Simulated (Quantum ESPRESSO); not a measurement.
Here is a Quantum ESPRESSO 7.5 calculation.

pw.in

```
&CONTROL
  calculation = 'scf'
  prefix = 'pwscf'
  outdir = './tmp'
  pseudo_dir = './pseudo'
  tprnfor = .true.
  tstress = .true.
  disk_io = 'low'
/
&SYSTEM
  ibrav = 0
  nat = 4
  ntyp = 3
  ecutwfc = 45
  ecutrho = 360
  nbnd = 32
  occupations = 'smearing'
  smearing = 'mv'
  degauss = 0.00734986
/
&ELECTRONS
  conv_thr = 8d-10
  electron_maxstep = 120
  mixing_beta = 0.5
/
ATOMIC_SPECIES
Sr    87.6200 sr_lda_v1.uspp.F.UPF
Sc    44.9559 sc_lda_v1.uspp.F.UPF
Ir   192.2170 ir_lda_v1.2.uspp.F.UPF
CELL_PARAMETERS angstrom
   4.5738622800    0.0000000000    0.0000000000
  -2.2869311400    3.9610809300    0.0000000000
   0.0000000000    0.0000000000    4.8025552100
ATOMIC_POSITIONS crystal
Sr     0.3333333300    0.6666666700    0.0000000000
Sr     0.6666666700    0.3333333300    0.0000000000
Sc     0.0000000000    0.0000000000    0.5000000000
Ir     0.0000000000    0.0000000000    0.0000000000
K_POINTS automatic
7 7 6 0 0 0
```

File nscf.in:

```
&CONTROL
  calculation = 'nscf'
  prefix = 'pwscf'
  outdir = './tmp'
  pseudo_dir = './pseudo'
  disk_io = 'low'
/
&SYSTEM
  ibrav = 0
  nat = 4
  ntyp = 3
  ecutwfc = 45
  ecutrho = 360
  nbnd = 32
  occupations = 'tetrahedra_opt'
/
&ELECTRONS
  conv_thr = 1d-08
  electron_maxstep = 120
  mixing_beta = 0.5
/
ATOMIC_SPECIES
Sr    87.6200 sr_lda_v1.uspp.F.UPF
Sc    44.9559 sc_lda_v1.uspp.F.UPF
Ir   192.2170 ir_lda_v1.2.uspp.F.UPF
CELL_PARAMETERS angstrom
   4.5738622800    0.0000000000    0.0000000000
  -2.2869311400    3.9610809300    0.0000000000
   0.0000000000    0.0000000000    4.8025552100
ATOMIC_POSITIONS crystal
Sr     0.3333333300    0.6666666700    0.0000000000
Sr     0.6666666700    0.3333333300    0.0000000000
Sc     0.0000000000    0.0000000000    0.5000000000
Ir     0.0000000000    0.0000000000    0.0000000000
K_POINTS automatic
11 11 9 0 0 0
```

The input projwfc.in:

```
&PROJWFC
  prefix = 'pwscf'
  outdir = './tmp'
  filpdos = 'p'
  Emin = -1
  Emax = 24
  DeltaE = 0.05
/
```

Potentials or basis: GBRV 1.5 LDA.

Command:

```bash
$ OMP_NUM_THREADS=1 pw.x -in pw.in > pw.out
$ OMP_NUM_THREADS=1 pw.x -in nscf.in > nscf.out
$ OMP_NUM_THREADS=1 projwfc.x -in projwfc.in > projwfc.out
```

Problem. Predict the Loewdin charges.

Solution. Sr -0.13; Sc +0.68; Ir -0.37 e.

Problem. What does it give for the band gap on the k mesh?

Solution. None (metal or under the smearing width).

Problem. Predict the pressure.

Solution. 34.9 GPa.

Stress tensor (GPa, compression positive):
```
43.55  0.00  0.00
 0.00 43.55  0.00
 0.00  0.00 17.61
```

Caveat: the pressure on the cell as given is tens of GPa. The run has no spin-orbit coupling, so splittings on Ir are missing.

The Quantum ESPRESSO run behind this (4 atoms in its input) needed 2.7 min on one thread of Intel Xeon Platinum 8488C (Sapphire Rapids). The host was shared with other jobs, which can slow a run.
